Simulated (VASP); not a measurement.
# MgH₂, molecular dynamics at constant energy: which settings are enough?

MgH₂, Pbcn (no. 60), 24 atoms in the cell. PBE, molecular dynamics; PAW potentials Mg, H (PBE set). VASP 6.6.1.

Wanted: spread of the conserved energy within 0.5 meV/atom.

Ensemble: NVE; Starting temperature (K): 300; Hydrogen mass (amu): natural.

POSCAR:
```
MgH2
1.0
    8.9581437400      0.0000000000      0.0000000000
    0.0000000000      5.3926223400      0.0000000000
    0.0000000000      0.0000000000      4.8955037800
Mg H
8 16
Direct
    0.0000000000      0.3315275700      0.7500000000
    0.5000000000      0.3315275700      0.7500000000
    0.2500000000      0.1684724300      0.2500000000
    0.7500000000      0.1684724300      0.2500000000
    0.0000000000      0.6684724300      0.2500000000
    0.5000000000      0.6684724300      0.2500000000
    0.2500000000      0.8315275700      0.7500000000
    0.7500000000      0.8315275700      0.7500000000
    0.1361537350      0.1089312800      0.5801876800
    0.6361537350      0.1089312800      0.5801876800
    0.3861537350      0.3910687200      0.4198123200
    0.8861537350      0.3910687200      0.4198123200
    0.1138462650      0.3910687200      0.0801876800
    0.6138462650      0.3910687200      0.0801876800
    0.3638462650      0.1089312800      0.9198123200
    0.8638462650      0.1089312800      0.9198123200
    0.1361537350      0.8910687200      0.0801876800
    0.6361537350      0.8910687200      0.0801876800
    0.3861537350      0.6089312800      0.9198123200
    0.8861537350      0.6089312800      0.9198123200
    0.1138462650      0.6089312800      0.5801876800
    0.6138462650      0.6089312800      0.5801876800
    0.3638462650      0.8910687200      0.4198123200
    0.8638462650      0.8910687200      0.4198123200
```

## Time step (fs)

| Time step (fs) | Spread of the conserved energy (meV/atom) |
|---|---|
| 3 | 2.11 |
| 2 | 0.86 |
| 1.5 | 0.47 |
| 1 | 0.21 |
| 0.75 | 0.12 |
| 0.5 | 0.05 |
| 0.25 (reference) | 0.01 |

Chosen: 1.5, the loosest value from which every tighter one stays within the tolerance.

## All choices together

| Input | Spread of the conserved energy (meV/atom) | Time (s) |
|---|---|---|
| chosen settings | 0.47 | 58 |
| reference settings throughout | 0.01 | 254 |

The tolerance is met.

## The input

INCAR:
```
  GGA = PE
  PREC = Normal
  ENCUT = 250
  EDIFF = 1E-6
  NELMIN = 4
  NELM = 60
  ALGO = Normal
  LREAL = Auto
  LASPH = T
  ISMEAR = 0
  SIGMA = 0.05
  ISYM = 0
  LWAVE = F
  LCHARG = F
  IBRION = 0
  NSW = 27
  POTIM = 1.5
  TEBEG = 300
  MDALGO = 1
  ANDERSEN_PROB = 0.0
  ISIF = 2
  RANDOM_SEED = 931481 0 0
  KPAR = 2
  NCORE = 2
```

KPOINTS:
```
k-points
0
Monkhorst-Pack
  1 2 2
```

Commands:
```
cat potpaw_PBE.64/Mg/POTCAR potpaw_PBE.64/H/POTCAR > POTCAR
mpirun -np 4 vasp_std > vasp.out
```

Limits: 40 fs of 24 atoms are too short for converged averages; so short a run can't show a slow drift of the energy; the cell is only 4.9 Å across, so each atom moves in step with near copies of itself.

The chosen input took VASP 6.6.1 58 s on 4 cores (Intel Xeon Platinum 8488C (Sapphire Rapids)), a shared host.

## An input that fails: time step far too long

It runs to its end, but against the unchanged starting input it is off by 7.89 meV/atom in the spread of the conserved energy.

Changes against the starting input:
```
- NSW = 80
- POTIM = 0.5
+ NSW = 20
+ POTIM = 5
```
